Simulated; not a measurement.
# MgS: least direct gap as volume per atom varies

Band levels at named k points (names of the unstrained cell) at fixed atoms, from the valence top (v1 top filled band, c1 lowest empty), gap the least over mesh, points and any path between them, spin-unpolarised plane waves, DDH-PBE0 mixes 1/eps_inf of exact exchange. The results are calculated, by an electronic-structure code.

Cell of the first row (space group F-43m, No. 216):
```
cell vectors (Å)
   0.0000     2.7660     2.7660
   2.7660     0.0000     2.7660
   2.7660     2.7660     0.0000
atoms (fractions of the cell vectors)
Mg  0.00000  0.00000  0.00000
S   0.25000  0.25000  0.25000
```

Settings of every row: periodic directions 3; functional PBE; spin orbit no; potentials PAW; wave cutoff 420 eV; k mesh 8x8x8; smearing width 0.02 eV.

Point:
```
 name  a (fraction of the reciprocal vector)  b (fraction of the reciprocal vector)  c (fraction of the reciprocal vector)
Gamma                                      0                                      0                                      0
    X                                   -0.5                                   -0.5                                      0
    U                                 -0.375                                 -0.375                                   0.25
    K                                 -0.375                                      0                                  0.375
    L                                      0                                      0                                    0.5
    W                                   -0.5                                  -0.25                                   0.25
```

Limits: semilocal functionals tend to give too small a gap; the cell comes from a prototype or a list of computed structures and needn't be the stable phase.

```
row  volume per atom (Å³)  least direct gap (eV)  band gap (eV)
  1                21.163                   3.82           3.82
  2                21.352                  3.774          3.774
  3                21.437                  3.753          3.753
  4                21.681                      ?              ?
  5                22.012                  3.617          3.617
  6                22.946                   3.41           3.41
  7                23.028                  3.392          3.392
  8                23.374                   3.32           3.32
  9                24.075                  3.178          3.178
 10                 24.79                  3.041          3.041
 11                25.519                  2.908          2.908
```

Question: what least direct gap should row 4 give?

Worked fit of least direct gap. Take t = volume per atom − 23, in Å³. The shown rows have t = -1.837, -1.648, -1.563, -0.988, -0.054, 0.028, 0.374, 1.075, 1.79, 2.519. Least squares give least direct gap = 3.3986 − 0.21445 × t + 0.00794 × t² eV; a straight line predicts inner rows, each left out in turn, worse (root mean square 0.014 against 0.00085 eV). The rows lie off it by 0.001, 0.000, 0.000, -0.001, 0.000, -0.001, 0.000, 0.001, 0.001, -0.001. The withheld row has t = -1.319, so the fit gives 3.3986 − 0.21445 × (-1.319) + 0.00794 × (-1.319)² = 3.695 eV.

The calculation gave 3.695 eV. The fit meets it to the printed digit.

The other values of row 4: band gap 3.695 eV.

Run times: 11 timed runs behind this (PBE single point; inputs of 2 atoms) needed 0.56 to 1.8 s of wall time each (median 0.86 s), on 2 to 4 threads of AMD EPYC 7R13 (Zen 3) or Intel Xeon Platinum 8488C (Sapphire Rapids), where recorded. Launch command of the longest: `dft run input.yaml --threads 2 --pin off --max-ram 2211MiB --backend cpu --events-out ev --progress --plain --runs-dir out`. Some hosts were shared with other jobs. The program was a development build.
